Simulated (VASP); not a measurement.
# Zn₇O₈: nudged elastic band

Zn₇O₈, defect, 15 atoms in the cell. PBE, nudged elastic band; PAW potentials Zn, O (PBE set).

Path: a Zn atom hops into a neighbouring Zn vacancy; Moving images: 1; Charge of the cell: -2.

## Input

INCAR.step1:
```
PREC = Normal
ENCUT = 400
EDIFF = 1E-6
ISMEAR = 0
SIGMA = 0.05
LREAL = False
LASPH = True
NELM = 100
ALGO = Normal
LWAVE = False
LCHARG = False
ISYM = 0
NELECT = 134.0
IBRION = 2
NSW = 100
ISIF = 2
EDIFFG = -0.02
POTIM = 0.5
KPAR = 8
```

INCAR.step3, as INCAR.step1 but for:
```
- IBRION = 2
- ISIF = 2
- EDIFFG = -0.02
- POTIM = 0.5
+ IBRION = 1
+ POTIM = 0.3
+ EDIFFG = -0.05
+ SPRING = -5
+ IMAGES = 1
```

KPOINTS:
```
k-points
0
Gamma
  4 4 4
```

00/POSCAR:
```
Zn7O8
1.0
   -4.8739620000      2.8139832727      5.2057090000
    4.8739620000     -2.8139832727      5.2057090000
    1.6246540000      2.8139832727     -5.2057090000
Zn O
7 8
Direct
    0.6540785019      0.8287906988      0.5000476271
    0.6635915775      0.3255128099      0.9958434262
    0.1676537073      0.8296066991      0.0041311312
    0.5740441069      0.4139943478      0.4999499879
    0.0875244766      0.9270475319      0.5000430568
    0.0901638291      0.4181291078      0.0019283450
    0.5880892159      0.9160694207      0.9978031160
    0.7733702280      0.6054569894      0.5000081440
    0.2786422577      0.1026929562      0.5000716462
    0.2720700558      0.6093469727      0.0029646697
    0.7692400333      0.1065097738      0.9972822813
    0.3664276942      0.5342775470      0.4999341046
    0.8524558726      0.0183992810      0.4999436648
    0.8570999581      0.5245329289      0.0021622299
    0.3549218177      0.0223396010      0.9978865694
```

01/POSCAR:
```
Zn7O8
1.0
   -4.8739620000      2.8139832727      5.2057090000
    4.8739620000     -2.8139832727      5.2057090000
    1.6246540000      2.8139832727     -5.2057090000
Zn O
7 8
Direct
    0.6757166533      0.8324183002      0.5030061291
    0.6873599202      0.3356097936      1.0116904212
    0.1754017114      0.8232635683     -0.0122451009
    0.3881812687      0.3596086838      0.4943914613
    0.0925480338      0.9158681587      0.5029404058
    0.0871396607      0.4146154353     -0.0204799375
    0.6071485799      0.9349806671      1.0198656690
    0.7897861567      0.6125441083      0.4999018670
    0.2829040028      0.0837709216      0.5001850835
    0.2873922065      0.6075520517     -0.0052464577
    0.7929418426      0.1134005570      1.0062467663
    0.3696871652      0.5814898513      0.5004351477
    0.8668867228      0.0228908860      0.4990820996
    0.8785549546      0.5280940198      0.0112455324
    0.3677244534      0.0165996632      0.9889809132
```

02/POSCAR:
```
Zn7O8
1.0
   -4.8739620000      2.8139832727      5.2057090000
    4.8739620000     -2.8139832727      5.2057090000
    1.6246540000      2.8139832727     -5.2057090000
Zn O
7 8
Direct
    0.6917720243      0.8295997383      0.4999499528
    0.6959068468      0.3457194775      1.0019283057
    0.1938472780      0.8436449506     -0.0021967411
    0.2048250851      0.3430799945      0.5000430772
    0.1065683957      0.9096338109      0.5000476128
    0.1073849191      0.4232094088      0.0041316448
    0.6032905389      0.9191467806      0.9958429105
    0.8120556272      0.6219836239      0.4999340729
    0.2961770993      0.1080113482      0.4999436873
    0.3001173229      0.6104775371     -0.0021132600
    0.8023104769      0.1126554896      1.0021619973
    0.3804704594      0.5341978514      0.5000716282
    0.8832345526      0.0289259324      0.5000081480
    0.8871251006      0.5276255385      0.0029649764
    0.3842876058      0.0247951838      0.9972819872
```

POSCAR.step1:
```
Zn7O8
1.0
   -4.8739620000      2.8139832727      5.2057090000
    4.8739620000     -2.8139832727      5.2057090000
    1.6246540000      2.8139832727     -5.2057090000
Zn O
7 8
Direct
    0.6666666666      0.8333333333      0.5000000000
    0.6666666666      0.3333333333      0.0000000000
    0.1666666666      0.8333333333      0.0000000000
    0.5833333333      0.4166666666      0.5000000000
    0.0833333333      0.9166666666      0.5000000000
    0.0833333333      0.4166666666      0.0000000000
    0.5833333333      0.9166666666      0.0000000000
    0.7728383333      0.6061716666      0.5000000000
    0.2728383333      0.1061716666      0.5000000000
    0.2728383334      0.6061716666      0.0000000000
    0.7728383333      0.1061716666      0.0000000000
    0.3561716666      0.5228383334      0.5000000000
    0.8561716666      0.0228383333      0.5000000000
    0.8561716666      0.5228383333      0.0000000000
    0.3561716666      0.0228383333      0.0000000000
```

POSCAR.step2:
```
Zn7O8
1.0
   -4.8739620000      2.8139832727      5.2057090000
    4.8739620000     -2.8139832727      5.2057090000
    1.6246540000      2.8139832727     -5.2057090000
Zn O
7 8
Direct
    0.6666666666      0.8333333333      0.5000000000
    0.6666666666      0.3333333333      0.0000000000
    0.1666666666      0.8333333333      0.0000000000
    0.1666666666      0.3333333333      0.5000000000
    0.0833333333      0.9166666666      0.5000000000
    0.0833333333      0.4166666666      0.0000000000
    0.5833333333      0.9166666666      0.0000000000
    0.7728383333      0.6061716666      0.5000000000
    0.2728383333      0.1061716666      0.5000000000
    0.2728383334      0.6061716666      0.0000000000
    0.7728383333      0.1061716666      0.0000000000
    0.3561716666      0.5228383334      0.5000000000
    0.8561716666      0.0228383333      0.5000000000
    0.8561716666      0.5228383333      0.0000000000
    0.3561716666      0.0228383333      0.0000000000
```

Commands (each step's output is kept before the next begins):
```
cat potpaw_PBE.64/Zn/POTCAR potpaw_PBE.64/O/POTCAR > POTCAR
cp INCAR.step1 INCAR
cp POSCAR.step1 POSCAR
mpirun -np 8 vasp_std > vasp.out
cp POSCAR.step2 POSCAR
mpirun -np 8 vasp_std > vasp.out
# 00 and 02 hold the relaxed ends; the images between are interpolated (pair-distance (IDPP))
cp INCAR.step3 INCAR
mpirun -np 8 vasp_std > vasp.out
```

## Result

- Barrier (eV): 0.734
- Barrier of the reverse step (eV): 0.734
- Energy of the second end over the first (eV): 0.000
- Top of the path (share of its length): 0.57
- Length of the path (Å): 3.42
- Steps of the band: 18
- Ionic steps, all stages: 46
- Electronic steps, all stages: 377

Energy along the relaxed band:

| Image | Distance along the path (Å) | Energy above the first end (eV) | Slope along the path (eV/Å) | Largest force across the path (eV/Å) |
|---|---|---|---|---|
| 0 | 0.000 | 0.000 | relaxed end |  |
| 1 | 1.710 | 0.665 | 0.591 | 0.043 |
| 2 | 3.420 | 0.000 | relaxed end |  |

The cell is ZnO (16 atoms) with one Zn atom missing.

No image sits on the top: the highest one reads 0.665 eV, and the cubic through energies and slopes puts the barrier at 0.734 eV.

The two ends have the same energy within 0.01 eV.

Limits: the cell holds 15 atoms, so the vacancy or interstitial meets its own images and the barrier isn't that of a lone defect; the cell is charged against a uniform background; the barrier compares two equally charged cells; a single image in the middle can't show two humps with a dip between them, and says nothing of the springs.

VASP 6.6.1 took 1399 s on 8 cores (Intel Xeon Platinum 8488C (Sapphire Rapids)), a shared host.
